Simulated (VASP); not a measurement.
# Adsorption of HBr on the (1 0 0) face of ZnS, part 3 of 6

Aim: how strongly HBr binds to the (1 0 0) face of ZnS, and how it shifts the vacuum level. The molecule starts over a hollow site, inverted. The start is a cell from a database of measured crystal structures.

VASP 6.6.1, plane waves and PAW; the level of theory is named at each step.

So far. Step 2 (Relaxing the slab): The run ended after 30 ionic steps, 1.081 eV below its first step, once the forces on the free atoms met EDIFFG = -0.03. Step 3 (Vacuum level and density of states): The vacuum level lies 5.64 eV above the highest filled level at the upper face; the two faces differ by 0.51 eV, the step that the slab's dipole of 0.133 e·Å makes.

The database entry behind the starting cell differs from later determinations by our own check (about 0.4 % short), so it need not match the best structure at ambient conditions.

### Step 4. The free molecule

This step: RPBE; plane waves and PAW (Br, H) (VASP 6.6.1).

System of this step: HBr. The cell holds 2 atoms: 1 Br and 1 H. Its edges and angles: a = 11.000 Å, b = 11.500 Å, c = 14.000 Å, α = 90.0°, β = 90.0°, γ = 90.0°. Vacuum lies along a, b and c.

The adsorption energy needs the molecule on its own, relaxed in a large box with the same cutoff and functional.

Contents of INCAR:

```
SYSTEM = HBr
PREC = Normal
ENCUT = 300
EDIFF = 1E-05
NELM = 120
ISMEAR = 0
SIGMA = 0.01
LREAL = Auto
ALGO = Fast
GGA = RP
NBANDS = 10
LORBIT = 11
LWAVE = .FALSE.
LCHARG = .FALSE.
NCORE = 4
IBRION = 2
NSW = 40
ISIF = 2
EDIFFG = -0.03
POTIM = 0.4
MAXMIX = 40
ISYM = 0
```

Contents of POSCAR:

```
HBr
1.0
   11.0000000000      0.0000000000      0.0000000000
    0.0000000000     11.5000000000      0.0000000000
    0.0000000000      0.0000000000     14.0000000000
Br H
1 1
Direct
    0.5000000000      0.5000000000      0.5546071400
    0.5000000000      0.5000000000      0.4453928600
```

Contents of KPOINTS:

```
Automatic mesh
0
Gamma
1 1 1
0 0 0
```

Potentials, in the order of the species: Br and H (PBE family, release 64).

Started as:

```
> mpirun -np 4 vasp_gam
```

Log:

```text
[banner, memory and clock lines left out]
running    4 mpi-ranks, on    1 nodes
 distrk:  each k-point on    4 cores,    1 groups
 distr:  one band on    4 cores,    1 groups

 POSCAR found type information on POSCAR BrH
 POSCAR found :  2 types and       2 ions
|                                                                             |
|               ----> ADVICE to this user running VASP <----                  |
|                                                                             |
|     You have a (more or less) 'small supercell' and for smaller cells       |
|     it is recommended to use the reciprocal-space projection scheme!        |
|     The real-space optimization is not efficient for small cells and it     |
|     is also less accurate ...                                               |
|     Therefore, set LREAL=.FALSE. in the INCAR file.                         |
|                                                                             |

 [... a notice as in an earlier step ...]

 LDA part: xc-table for (Slater+PW92), standard interpolation
 POSCAR, INCAR and KPOINTS ok, starting setup
 FFT: planning ... GRIDC
 FFT: planning ... GRID_SOFT
 FFT: planning ... GRID
 WAVECAR not read
 entering main loop
       N       E                     dE             d eps       ncg     rms          rms(c)
DAV:   1     0.503135688082E+02    0.50314E+02   -0.12174E+03    28   0.237E+02
DAV:   2     0.120193628582E+02   -0.38294E+02   -0.38146E+02    22   0.597E+01
DAV:   3    -0.477427849411E+01   -0.16794E+02   -0.16743E+02    32   0.442E+01
DAV:   4    -0.540446388184E+01   -0.63019E+00   -0.62969E+00    24   0.852E+00
DAV:   5    -0.540794476466E+01   -0.34809E-02   -0.34808E-02    22   0.757E-01    0.516E+00
RMM:   6    -0.532406880623E+01    0.83876E-01   -0.50831E-02    20   0.110E+00    0.304E+00
RMM:   7    -0.527742234588E+01    0.46646E-01   -0.10990E-01    20   0.166E+00    0.300E-01
RMM:   8    -0.527448644142E+01    0.29359E-02   -0.82034E-03    20   0.538E-01    0.727E-02
RMM:   9    -0.527560520500E+01   -0.11188E-02   -0.14619E-03    20   0.225E-01    0.543E-02
RMM:  10    -0.527905608467E+01   -0.34509E-02   -0.14865E-03    20   0.202E-01    0.365E-02
RMM:  11    -0.528017126311E+01   -0.11152E-02   -0.62382E-04    20   0.107E-01    0.155E-02
RMM:  12    -0.528195221040E+01   -0.17809E-02   -0.47426E-04    20   0.872E-02    0.111E-02
RMM:  13    -0.528237433566E+01   -0.42213E-03   -0.22627E-04    19   0.517E-02    0.953E-03
RMM:  14    -0.528294678571E+01   -0.57245E-03   -0.11672E-04    19   0.386E-02    0.738E-03
RMM:  15    -0.528314971200E+01   -0.20293E-03   -0.28078E-05    19   0.218E-02    0.361E-03
RMM:  16    -0.528325702035E+01   -0.10731E-03   -0.15036E-05    18   0.142E-02    0.188E-03
RMM:  17    -0.528328632216E+01   -0.29302E-04   -0.26843E-06    15   0.647E-03    0.117E-03
RMM:  18    -0.528329397066E+01   -0.76485E-05   -0.96351E-07    16   0.490E-03
   1 F= -.52832940E+01 E0= -.52832940E+01  d E =-.528329E+01
 curvature:   0.00 expect dE= 0.000E+00 dE for cont linesearch  0.000E+00
 trial: gam= 0.00000 g(F)=  0.242E+00 g(S)=  0.000E+00 ort = 0.000E+00 (trialstep = 0.100E+01)
 search vector abs. value=  0.242E+00
 bond charge predicted
       N       E                     dE             d eps       ncg     rms          rms(c)
DAV:   1    -0.533092870560E+01   -0.47642E-01   -0.10115E+01    22   0.166E+01    0.323E+00
RMM:   2    -0.540340258304E+01   -0.72474E-01   -0.43454E-01    20   0.413E+00    0.126E+00
RMM:   3    -0.534095871533E+01    0.62444E-01   -0.12826E-01    20   0.191E+00    0.437E-01
RMM:   4    -0.534539729993E+01   -0.44386E-02   -0.16982E-02    20   0.843E-01    0.131E-01
RMM:   5    -0.534843421437E+01   -0.30369E-02   -0.12805E-02    20   0.570E-01    0.153E-01
RMM:   6    -0.534795924220E+01    0.47497E-03   -0.10030E-03    20   0.200E-01    0.794E-02
RMM:   7    -0.534791672813E+01    0.42514E-04   -0.33770E-04    20   0.995E-02    0.171E-02
RMM:   8    -0.534800676454E+01   -0.90036E-04   -0.38144E-05    20   0.334E-02    0.256E-02
RMM:   9    -0.534805016936E+01   -0.43405E-04   -0.67319E-05    20   0.368E-02    0.589E-03
RMM:  10    -0.534806366052E+01   -0.13491E-04   -0.11502E-05    16   0.197E-02    0.599E-03
RMM:  11    -0.534808759844E+01   -0.23938E-04   -0.15567E-06    16   0.755E-03    0.274E-03
RMM:  12    -0.534810091018E+01   -0.13312E-04   -0.16002E-06    16   0.569E-03    0.117E-03
RMM:  13    -0.534810370131E+01   -0.27911E-05    0.00000E+00    12   0.315E-03
   2 F= -.53481037E+01 E0= -.53481037E+01  d E =-.648097E-01
 trial-energy change:   -0.064810  1 .order   -0.041792   -0.241748    0.158165
 step:   0.6797(harm=  0.6045)  dis= 0.04642  next Energy=    -5.372678 (dE=-0.894E-01)
 bond charge predicted
       N       E                     dE             d eps       ncg     rms          rms(c)
DAV:   1    -0.537047271084E+01   -0.22372E-01   -0.10570E+00    22   0.554E+00    0.100E+00
RMM:   2    -0.537200371864E+01   -0.15310E-02   -0.26513E-02    20   0.105E+00    0.234E-01
RMM:   3    -0.537228696848E+01   -0.28325E-03   -0.29675E-03    20   0.362E-01    0.239E-02
RMM:   4    -0.537235463453E+01   -0.67666E-04   -0.37866E-04    20   0.137E-01    0.148E-02
RMM:   5    -0.537236293810E+01   -0.83036E-05   -0.12796E-04    20   0.704E-02    0.299E-02
RMM:   6    -0.537237274145E+01   -0.98034E-05   -0.21889E-05    19   0.341E-02
   3 F= -.53723727E+01 E0= -.53723727E+01  d E =-.890788E-01
 curvature:  -0.29 expect dE=-0.167E-06 dE for cont linesearch -0.167E-06
 trial: gam=-0.00154 g(F)=  0.573E-06 g(S)=  0.000E+00 ort = 0.372E-03 (trialstep = 0.936E+00)
 search vector abs. value=  0.187E-09
 reached required accuracy - stopping structural energy minimisation
```

Elapsed: 5.4 s, on 4 MPI ranks of Intel Xeon 6975P-C (Granite Rapids), shared host; peak memory 0.74 GiB.

From OUTCAR (step 4):

```text
 Found      1 irreducible k-points:

   k-points           NKPTS =      1   k-points in BZ     NKDIM =      1   number of bands    NBANDS=     10

   dimension x,y,z NGX =    48 NGY =   50 NGZ =   60
   dimension x,y,z NGXF=    96 NGYF=  100 NGZF=  120

   ENCUT  =  300.0 eV  22.05 Ry    4.70 a.u.  15.53 16.24 19.77*2*pi/ulx,y,z

   NELECT =       8.0000    total number of electrons

 E-fermi :  -7.2027

 k-point     1 :       0.0000    0.0000    0.0000
  band No.  band energies     occupation
      1     -20.3020      2.00000
      2     -10.9305      2.00000
      3      -7.2586      2.00000
      4      -7.2585      2.00000
      5      -1.4529      0.00000
      6      -0.1139      0.00000
      7       0.4269      0.00000
      8       0.4976      0.00000
      9       0.8011      0.00000
    ...

  Total       -0.1559632     -0.1580836     -0.1647596      0.0000031      0.0000219     -0.0000158
  in kB       -0.1410958     -0.1430141     -0.1490537      0.0000028      0.0000198     -0.0000143
  external PRESSURE =      -0.1443879 kB  Pullay stress =       0.0000000 kB

  energy-cutoff  :      300.00
  volume of cell :     1771.00
      direct lattice vectors                 reciprocal lattice vectors
    11.000000000  0.000000000  0.000000000     0.090909091  0.000000000  0.000000000
     0.000000000 11.500000000  0.000000000     0.000000000  0.086956522  0.000000000
     0.000000000  0.000000000 14.000000000     0.000000000  0.000000000  0.071428571

 POSITION                                       TOTAL-FORCE (eV/Angst)
 -----------------------------------------------------------------------------------
      5.50000      5.75000      7.71808        -0.000007     -0.000032     -0.002724
      5.50000      5.75000      6.28192         0.000007      0.000032      0.002724
 -----------------------------------------------------------------------------------
    total drift:                               -0.000010     -0.000078      0.005091

  FREE ENERGIE OF THE ION-ELECTRON SYSTEM (eV)
  ---------------------------------------------------
  free  energy   TOTEN  =        -5.3723727415 eV

  energy  without entropy=       -5.3723727415  energy(sigma->0) =       -5.37237274

 total charge
# of ion       s       p       d       tot
------------------------------------------
    1        1.613   3.258   0.032   4.903
    2        0.519   0.030   0.000   0.549
--------------------------------------------------
tot          2.132   3.288   0.032   5.452

[... 1 part as in an earlier step ...]

[... 3 further parts left out ...]
```

CONTCAR:

```
HBr
   1.00000000000000
    11.0000000000000000    0.0000000000000000    0.0000000000000000
     0.0000000000000000   11.5000000000000000    0.0000000000000000
     0.0000000000000000    0.0000000000000000   14.0000000000000000
  Br              H
     1     1
Direct
     0.4999999917277494    0.5000000048938147    0.5512911851122141
     0.5000000082722507    0.4999999951061854    0.4487088148877859
```

The steps of the relaxation:

| step | energy less that of the first step (eV) | largest force (eV/Å) |
| --- | --- | --- |
| 1 | 0.0000 | 1.7697 |
| 2 | -0.0648 | 1.1579 |
| 3 | -0.0891 | 0.0027 |

The atoms that moved most (Å):

| atom | dx | dy | dz | length |
| --- | --- | --- | --- | --- |
| Br1 | 0.000 | 0.000 | -0.046 | 0.046 |
| H2 | 0.000 | 0.000 | 0.046 | 0.046 |

Final coordinates:

```xyz
2
Lattice="11.0000 0.0000 0.0000 0.0000 11.5000 0.0000 0.0000 0.0000 14.0000" Properties=species:S:1:pos:R:3
Br    5.5000    5.7500    7.7181
H     5.5000    5.7500    6.2819
```

Numbers from this step:

| Item | Value |
| --- | --- |
| electronic cycles | 37 |
| electrons | 8 |
| free energy (TOTEN) | -5.372 eV |
| gap between the highest filled and lowest empty level | 5.806 eV |

The run ended after 3 ionic steps, 0.089 eV below its first step, once the forces on the free atoms met EDIFFG = -0.03.

Energy at zero smearing: -5.37237 eV.

### Step 5. Relaxing the adsorbed molecule

This step: RPBE; plane waves and PAW (Zn, S, Br, H) (VASP 6.6.1).

System of this step: Zn8HS8Br. The cell holds 18 atoms: 8 Zn, 8 S, 1 Br and 1 H. Cell: a = 7.622 Å, b = 6.234 Å, c = 23.930 Å, α = 90.0°, β = 90.0°, γ = 90.0°. It derives from ZnS. HBr (inverted) over a hollow site of the (1 0 0) slab of ZnS, cut from the database cell. Vacuum lies along c.

The molecule is set on the slab as cut, not on the relaxed one, and relaxes with the free layers. ISYM = 0 lifts the symmetry, but a start on a mirror plane can still stay on it.

Contents of INCAR:

```
SYSTEM = Zn8HS8Br
PREC = Normal
ENCUT = 300
EDIFF = 1E-05
NELM = 120
ISMEAR = 0
SIGMA = 0.05
LREAL = Auto
ALGO = Fast
GGA = RP
NBANDS = 94
LORBIT = 11
LWAVE = .FALSE.
LCHARG = .FALSE.
NCORE = 4
IBRION = 2
NSW = 60
ISIF = 2
EDIFFG = -0.03
POTIM = 0.4
MAXMIX = 40
IDIPOL = 3
LDIPOL = .TRUE.
DIPOL = 0.5 0.5 0.48
ISYM = 0
```

Contents of POSCAR:

```
Zn8HS8Br
1.0
    7.6219975631      0.0000000000      0.0000000000
    0.0000000000      6.2340000000      0.0000000000
    0.0000000000      0.0000000000     23.9295623451
Zn S Br H
8 8 1 1
Selective dynamics
Direct
    0.5000000000      0.0000000000      0.3740143600  F F F
    0.0000000000      0.0000000000      0.3740143600  F F F
    0.7500000000      0.5000000000      0.4199884800  F F F
    0.2500000000      0.5000000000      0.4199884800  F F F
    0.7500000000      0.0000000000      0.5119367200  T T T
    0.2500000000      0.0000000000      0.5119367200  T T T
    0.0000000000      0.5000000000      0.5579108400  T T T
    0.5000000000      0.5000000000      0.5579108400  T T T
    0.5000000000      0.6150000000      0.3740143600  F F F
    0.0000000000      0.6150000000      0.3740143600  F F F
    0.7500000000      0.1150000000      0.4199884800  F F F
    0.2500000000      0.1150000000      0.4199884800  F F F
    0.7500000000      0.6150000000      0.5119367200  T T T
    0.2500000000      0.6150000000      0.5119367200  T T T
    0.0000000000      0.1150000000      0.5579108400  T T T
    0.5000000000      0.1150000000      0.5579108400  T T T
    0.7500000000      0.3075000000      0.6259856400  T T T
    0.7500000000      0.3075000000      0.5620897800  T T T
```

Contents of KPOINTS:

```
Automatic mesh
0
Gamma
2 3 1
0 0 0
```

PAW data sets: Zn, S, Br and H (PBE family, release 64).

Started as:

```
> mpirun -np 4 vasp_std
```

Log:

```text
[banner, memory and clock lines left out]
running    4 mpi-ranks, on    1 nodes
[...]
[... a notice as in an earlier step ...]

 LDA part: xc-table for (Slater+PW92), standard interpolation
 POSCAR, INCAR and KPOINTS ok, starting setup
[...]
entering main loop
       N       E                     dE             d eps       ncg     rms          rms(c)
DAV:   1     0.852341082296E+03    0.85234E+03   -0.47624E+04   864   0.911E+02
DAV:   2     0.628063336122E+02   -0.78953E+03   -0.77144E+03   896   0.252E+02
DAV:   3    -0.488637109384E+02   -0.11167E+03   -0.11078E+03   864   0.946E+01
DAV:   4    -0.536916180264E+02   -0.48279E+01   -0.48083E+01   872   0.199E+01
[...]
RMM:  20    -0.485977656827E+02   -0.34699E-04   -0.43420E-06   444   0.565E-03    0.654E-03
RMM:  21    -0.485978130387E+02   -0.47356E-04   -0.45092E-06   428   0.443E-03    0.240E-03
RMM:  22    -0.485978218353E+02   -0.87966E-05   -0.12949E-06   267   0.285E-03
   1 F= -.48597822E+02 E0= -.48597822E+02  d E =-.485978E+02
[... from here on, the cycles between the ionic steps are left out ...]
   2 F= -.49232569E+02 E0= -.49232569E+02  d E =-.634747E+00
   6 F= -.50935153E+02 E0= -.50935153E+02  d E =-.374638E+00
  11 F= -.51745117E+02 E0= -.51745117E+02  d E =-.323235E+00
  16 F= -.51960979E+02 E0= -.51960979E+02  d E =-.265668E-01
  21 F= -.52013967E+02 E0= -.52013967E+02  d E =-.131249E-01
  26 F= -.52063372E+02 E0= -.52063372E+02  d E =-.133267E-01
  31 F= -.52078886E+02 E0= -.52078886E+02  d E =-.521801E-02
  36 F= -.52085397E+02 E0= -.52085397E+02  d E =-.639418E-02
  41 F= -.52092038E+02 E0= -.52092038E+02  d E =-.185051E-02
  46 F= -.52107972E+02 E0= -.52107972E+02  d E =-.457432E-02
  51 F= -.52130280E+02 E0= -.52130280E+02  d E =-.622504E-02
  56 F= -.52142382E+02 E0= -.52142382E+02  d E =-.354678E-02
  59 F= -.52149499E+02 E0= -.52149499E+02  d E =-.411278E-02
  60 F= -.52151265E+02 E0= -.52151265E+02  d E =-.176612E-02
 trial-energy change:   -0.001766  1 .order   -0.001955   -0.002387   -0.001522
 step:   2.1976(harm=  2.1976)  dis= 0.05776  next Energy=   -52.152794 (dE=-0.330E-02)
```

The job ended after 7.3 min (4 MPI ranks; peak memory 0.75 GiB).

OUTCAR, selected parts (step 5):

```text
 dipolmoment           0.000000      0.000000      0.180867 electrons x Angstroem

 k-point     1 :       0.0000    0.0000    0.0000
  band No.  band energies     occupation
    ...
     72      -3.8249      2.00000
     73      -3.7200      2.00000
     74      -3.5221      2.00000
     75      -3.3787      2.00000
     76      -3.1032      2.00000
     77      -1.4095      0.00000
     78      -0.7044      0.00000
     79      -0.1217      0.00000
     80       0.5141      0.00000
     81       0.6582      0.00000
    ...

  Total        6.6817163      2.2305067     -0.9960402      0.0004649      1.3300147      0.0005611
  in kB        9.4151719      3.1429954     -1.4035151      0.0006551      1.8741169      0.0007906
  external PRESSURE =       3.7182174 kB  Pullay stress =       0.0000000 kB

 POSITION                                       TOTAL-FORCE (eV/Angst)
 -----------------------------------------------------------------------------------
      3.81100      0.00000      8.95000         0.013283     -1.190503      0.931071
      0.00000      0.00000      8.95000        -0.013322     -1.190478      0.931112
      5.71650      3.11700     10.05014        -0.000047      0.279376     -0.159521
      1.90550      3.11700     10.05014         0.000029      0.262511     -0.238047
      5.71656      6.20228     12.47842        -0.000243     -0.012866     -0.047159
      1.90561      6.19934     12.45502        -0.000498     -0.015434      0.012468
      0.00337      2.75542     13.03356        -0.023338     -0.054494      0.041755
      3.80761      2.75575     13.03361         0.023332     -0.058755      0.042868
      3.81100      3.83391      8.95000         0.001775      0.506576     -0.592463
      0.00000      3.83391      8.95000        -0.001784      0.506564     -0.592363
      5.71650      0.71691     10.05014         0.000064      0.434750     -0.178057
      1.90550      0.71691     10.05014        -0.000004      0.436851     -0.196885
      5.71647      3.83063     12.38854         0.000943     -0.015016     -0.066965
      1.90551      3.82481     12.36356        -0.000887      0.046328      0.055102
[...]
-----------------------------------------------------------------------------------
    total drift:                                0.000154     -0.004609     -0.064585

  FREE ENERGIE OF THE ION-ELECTRON SYSTEM (eV)
  ---------------------------------------------------
  free  energy   TOTEN  =       -52.1512647043 eV

  energy  without entropy=      -52.1512647043  energy(sigma->0) =      -52.15126470

 vacuum level on the upper side and lower side of the slab         2.602         1.813

[... 4 parts as in an earlier step ...]

[... 10 further parts left out ...]
[key lines of the parts left out:]
E-fermi :  -2.8167
```

Step by step (22 of 60):

| step | energy less that of the first step (eV) | largest force (eV/Å) |
| --- | --- | --- |
| 1 | 0.0000 | 3.2462 |
| 4 | -1.3361 | 2.0253 |
| 7 | -2.5483 | 2.7302 |
| 9 | -2.8241 | 1.1902 |
| 12 | -3.2518 | 0.8807 |
| 15 | -3.3366 | 0.4358 |
| 18 | -3.3866 | 0.6527 |
| 21 | -3.4161 | 0.3764 |
| 23 | -3.4517 | 0.4003 |
| 26 | -3.4656 | 0.2833 |
| 29 | -3.4758 | 0.3715 |
| 32 | -3.4812 | 0.1391 |
| 35 | -3.4847 | 0.3402 |
| 38 | -3.4919 | 0.1637 |
| 40 | -3.4924 | 0.2944 |
| 43 | -3.5046 | 0.1485 |
| 46 | -3.5101 | 0.1701 |
| 49 | -3.5262 | 0.4104 |
| 52 | -3.5343 | 0.1272 |
| 54 | -3.5404 | 0.1956 |
| 57 | -3.5476 | 0.2531 |
| 60 | -3.5534 | 0.0921 |

The atoms that moved most (Å):

| atom | dx | dy | dz | length |
| --- | --- | --- | --- | --- |
| H18 | 0.000 | -0.205 | 2.831 | 2.839 |
| Br17 | 0.000 | 1.085 | 1.931 | 2.215 |
| Zn7 | 0.003 | -0.362 | -0.317 | 0.481 |
| Zn8 | -0.003 | -0.361 | -0.317 | 0.481 |
| S16 | -0.005 | -0.112 | 0.287 | 0.309 |
| S15 | 0.005 | -0.112 | 0.287 | 0.309 |
| Zn5 | 0.000 | -0.032 | 0.228 | 0.230 |
| Zn6 | 0.000 | -0.035 | 0.205 | 0.208 |

Final coordinates:

```xyz
18
Lattice="7.6220 0.0000 0.0000 0.0000 6.2340 0.0000 0.0000 0.0000 23.9296" Properties=species:S:1:pos:R:3
Zn    3.8110    0.0000    8.9500
Zn    0.0000    0.0000    8.9500
Zn    5.7165    3.1170   10.0501
Zn    1.9055    3.1170   10.0501
Zn    5.7166   -0.0317   12.4784
Zn    1.9056   -0.0347   12.4550
Zn    0.0034    2.7554   13.0336
Zn    3.8076    2.7557   13.0336
S     3.8110    3.8339    8.9500
S     0.0000    3.8339    8.9500
S     5.7165    0.7169   10.0501
S     1.9055    0.7169   10.0501
S     5.7165    3.8306   12.3885
S     1.9055    3.8248   12.3636
S     0.0051    0.6050   13.6380
S     3.8060    0.6049   13.6380
Br    5.7166    3.0020   16.9101
H     5.7164    1.7122   16.2817
```

The run used up its steps with a largest force of 0.09 eV/Å at its last finished step, so it is continued.

[end of part 3 of 6]

[Lines on the potential files, build, host, timing and source positions are cut from VASP's logs without a mark.]

[Logs are printed without paths, hosts, clocks, repeated set-up lines and the standing remarks that a program may print on its own settings, such as how far it seeks lower states.]

[Hosts, paths, dates, database ids (printed as entryN), source tags and the programs' standing remarks are cut or masked in the printed files.]

[Runs that stopped without an error message from VASP are left out.]

[In band tables of VASP the shares of atoms and orbitals are scaled to a sum of 1 inside the atoms' spheres.]
